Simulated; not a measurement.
An ordered 6-atom cell of AlIn₂As₃ on the zincblende lattice (Imm2) at its r2SCAN geometry, run at 3 levels of theory. No magnetic order. The prototype was imposed, so other structures may be more stable.

The PBE+SOC input:
```yaml
crystal:
  lattice:
    - [-2.1060909184, 6.3166421845, 2.9801374839]
    - [2.1060909184, -6.3166421845, 2.9801374839]
    - [2.1060909184, 6.3166421845, -2.9801374839]
  atoms:
    - { symbol: Al, position: [0.0002979207, 0.0002979207, 0.0] }
    - { symbol: As, position: [0.776103011, 0.276103011, 0.5] }
    - { symbol: In, position: [0.664345929, 0.0002182943, 0.6641276347] }
    - { symbol: As, position: [0.3955432124, 0.2365812398, 0.1589619726] }
    - { symbol: In, position: [0.3360906596, 0.0002182943, 0.3358723653] }
    - { symbol: As, position: [0.0776192673, 0.2365812398, 0.8410380274] }
kpoints:
  mp_grid: { grid: [8, 8, 8] }
  band_path:
    path:
      - [0.0, 0.0, 0.0]
      - [0.5, -0.5, 0.5]
      - [0.2777921207, -0.2777921207, 0.7222078793]
      - [-0.2777921207, 0.2777921207, 0.2777921207]
      - [0.3056467822, 0.3056467822, -0.3056467822]
      - [0.6943532178, -0.3056467822, 0.3056467822]
      - [0.0, 0.5, 0.0]
      - [0.25, 0.25, 0.25]
      - [0.5, 0.0, 0.0]
    npoints: 1
hamiltonian:
  xc: pbe
scf:
  occupations: { method: fermi_dirac, width: 0.02 }
  n_extra_bands: 10
magnetization:
  noncollinear: true
  spin_orbit: true
output:
  forces: true
  stress: true
  eigenvalues: true
```

Main results, then, where recorded, the levels near the gap in eV from the Fermi energy (columns number the bands from 0), one row a point of the path (Γ, X, F₀, Σ₀, Λ₀, G₀, R, W, S):
```
Crystal: 6 atoms, lattice volume = 158.584 Å³
Symmetry: 4 space group operations + 4 with time reversal
Magnetic group: BNS 44.230 (UNI 328)
```
```
Basis set: ecut = 420 eV, 3099 PW (Γ), FFT grids on a1+a2, a2+a3, a3
k-points: 95 of 512 (time reversal used)
SCF 1 converged in 8 iterations: F = -26307.700372 eV  dr2 = 5.52e-8
Free energy (F): -26307.700372 eV
Fermi energy:    7.436701 eV
--- Forces (eV/Å), atoms counted from 1 ---
  atom   1  Al      0.00000      0.00000    -0.02568
  atom   2  As      0.00000      0.00000      0.05027
  atom   3  In      0.00000    -0.00449      0.01081
  atom   4  As      0.00000    -0.01589    -0.02310
  atom   5  In      0.00000      0.00449      0.01081
  atom   6  As      0.00000      0.01589    -0.02310
--- Stress (GPa, compression-positive) ---
        1.902795       0.000000       0.000000
        0.000000       1.941325       0.000000
        0.000000       0.000000       1.958227
  P = ⅓ Tr σ = 1.9341 GPa (19.341 kbar)
```
```tsv
band_66	band_67	band_68	band_69	band_70	band_71	band_72	band_73	band_74	band_75	band_76	band_77	band_78	band_79
-1.601	-1.601	-0.501	-0.501	-0.196	-0.196	-0.122	-0.122	0.120	0.120	1.909	1.909	2.558	2.558
-1.928	-1.928	-1.856	-1.856	-0.823	-0.823	-0.433	-0.433	1.197	1.197	1.819	1.819	2.388	2.388
-2.420	-2.394	-2.323	-2.271	-2.156	-2.137	-1.418	-1.412	1.561	1.578	1.741	1.754	1.990	2.005
-2.420	-2.394	-2.323	-2.271	-2.156	-2.137	-1.418	-1.412	1.561	1.578	1.741	1.754	1.990	2.005
-1.276	-1.276	-1.139	-1.139	-0.941	-0.941	-0.743	-0.743	1.108	1.108	1.314	1.314	1.840	1.840
-1.276	-1.276	-1.139	-1.139	-0.941	-0.941	-0.743	-0.743	1.108	1.108	1.314	1.314	1.840	1.840
-2.285	-2.285	-2.234	-2.234	-1.249	-1.249	-1.024	-1.024	0.959	0.959	3.293	3.293	3.359	3.359
-2.358	-2.329	-2.223	-2.213	-1.526	-1.498	-1.372	-1.364	1.878	1.913	2.357	2.379	3.899	3.909
-1.718	-1.718	-1.293	-1.293	-1.173	-1.173	-0.922	-0.922	0.976	0.976	2.194	2.194	2.489	2.489
```

PBE+SOC gives a direct gap of 0.24 eV at Γ.

Task: Another run on the same cell gave
```
Basis set: ecut = 500 eV, 3995 PW (Γ), FFT grids on a1+a2, a2, a2+a3
k-points: 95 of 512 (time reversal used)
SCF 1 converged in 8 iterations: F = -26360.562595 eV  dr2 = 9.91e-9
Free energy (F): -26360.562595 eV
Fermi energy:    7.006208 eV
--- Forces (eV/Å), atoms counted from 1 ---
  atom   1  Al      0.00000      0.00000    -0.00148
  atom   2  As      0.00000      0.00000      0.00097
  atom   3  In      0.00000    -0.00058      0.00209
  atom   4  As      0.00000      0.00118    -0.00185
  atom   5  In      0.00000      0.00058      0.00209
  atom   6  As      0.00000    -0.00118    -0.00185
--- Stress (GPa, compression-positive) ---
       -0.045502       0.000000       0.000000
        0.000000       0.003512       0.000000
        0.000000       0.000000       0.019479
  P = ⅓ Tr σ = -0.0075 GPa (-0.075 kbar)
```
```tsv
band_33	band_34	band_35	band_36	band_37	band_38	band_39
-1.428	-0.126	-0.061	0.000	0.809	2.471	3.112
-1.745	-1.663	-0.639	-0.229	1.717	2.337	2.998
-2.253	-2.165	-1.990	-1.240	2.079	2.273	2.521
-2.253	-2.165	-1.990	-1.240	2.079	2.273	2.521
-1.022	-0.986	-0.701	-0.621	1.696	1.915	2.390
-1.022	-0.986	-0.701	-0.621	1.696	1.915	2.390
-2.131	-2.078	-0.959	-0.948	1.554	3.905	3.919
-2.156	-2.018	-1.345	-1.197	2.466	2.973	4.485
-1.538	-1.117	-0.922	-0.798	1.571	2.777	3.064
```
Which level of theory gave it?

Result: It is r2SCAN, on 8×8×8; the blocks that differ from the first input, but for the band path:
```yaml
hamiltonian:
  xc: r2scan
scf:
  occupations: { method: fixed }
  n_extra_bands: 5
```
(magnetization left out)
r2SCAN gives a direct gap of 0.81 eV at Γ. The mean stress is close to zero (-0.01 GPa).

PBE0. Against the first input these blocks differ (the band path and keys that only write files left aside):
```yaml
kpoints:
  mp_grid: { grid: [4, 4, 4] }
hamiltonian:
  xc: pbe0
scf:
  occupations: { method: fixed }
  n_extra_bands: 5
```
(magnetization left out)

```
Basis set: ecut = 420 eV, 3099 PW (Γ), FFT grids on a1+a2, a2+a3, a3
k-points: 18 of 64 (time reversal used)
SCF 1 stopped early in 5 iterations: F = -26303.403547 eV  dr2 = 2.54e-6
SCF 2 stopped early in 7 iterations: F = -26314.211809 eV  dr2 = 6.45e-6
hybrid outer 1: dexx = +3.612e-2 eV, tail = 1.75e-4 eV
SCF 3 converged in 7 iterations: F = -26314.212478 eV  dr2 = 8.02e-10
hybrid outer 2: dexx = +5.783e-6 eV, tail = 1.07e-7 eV, Δε = 2.82e-3 eV, ΔF = 8.05e-4 eV/Å
SCF 4 converged in 2 iterations: F = -26314.212478 eV  dr2 = 1.89e-10
hybrid outer 3: dexx = +1.009e-9 eV, tail = 6.32e-10 eV, Δε = 3.69e-5 eV, ΔF = 3.59e-5 eV/Å
Free energy (F): -26314.212478 eV
Fermi energy:    6.488812 eV
--- Forces (eV/Å), atoms counted from 1 ---
  atom   1  Al      0.00000      0.00000    -0.00268
  atom   2  As      0.00000      0.00000    -0.03795
  atom   3  In      0.00000    -0.00138    -0.00005
  atom   4  As      0.00000      0.03354      0.02037
  atom   5  In      0.00000      0.00138    -0.00005
  atom   6  As      0.00000    -0.03354      0.02037
--- Stress (GPa, compression-positive) ---
        0.132398       0.000000       0.000000
        0.000000      -0.218227       0.000000
        0.000000       0.000000      -0.315854
  P = ⅓ Tr σ = -0.1339 GPa (-1.339 kbar)
```
```tsv
band_33	band_34	band_35	band_36	band_37	band_38	band_39
-1.549	-0.091	-0.031	0.000	1.688	3.465	4.137
-1.849	-1.775	-0.694	-0.245	2.659	3.358	4.084
-2.418	-2.319	-2.122	-1.309	3.040	3.213	3.554
-2.418	-2.319	-2.122	-1.309	3.040	3.213	3.554
-1.106	-1.025	-0.702	-0.672	2.674	2.868	3.343
-1.106	-1.025	-0.702	-0.672	2.674	2.868	3.343
-2.281	-2.230	-1.012	-0.995	2.509	4.979	5.057
-2.300	-2.152	-1.428	-1.270	3.502	3.987	5.535
-1.625	-1.212	-0.960	-0.865	2.536	3.806	4.097
```

PBE0 gives a direct gap of 1.69 eV at Γ. The mean stress, -0.1 GPa, is small, and the program warns that its thresholds are loose for a hybrid's stress.

The hybrids run on coarser meshes, which limits their stresses and small splittings of levels.

Totals of different functionals, or with and without spin-orbit coupling, can't be compared.

Only the levels marked +SOC include spin-orbit coupling.

Cost: 6 timed runs behind this (inputs of 6 atoms) needed 29 s to 3.7 min of wall time each (median 84 s), on 4 threads of Arm Neoverse V1. For example: PBE band structure, 29 s; r2SCAN single point, 49 s; PBE relaxation, 82 s; r2SCAN relaxation, 86 s; PBE0 single point, 3.7 min. Launch command: `dft run input.yaml --threads 4 --pin off --max-ram 6451MiB --backend cpu --events-out ev --progress --plain --runs-dir out`. This isn't a like-for-like benchmark. The hosts were shared, so the times are rough. The program was a development build.
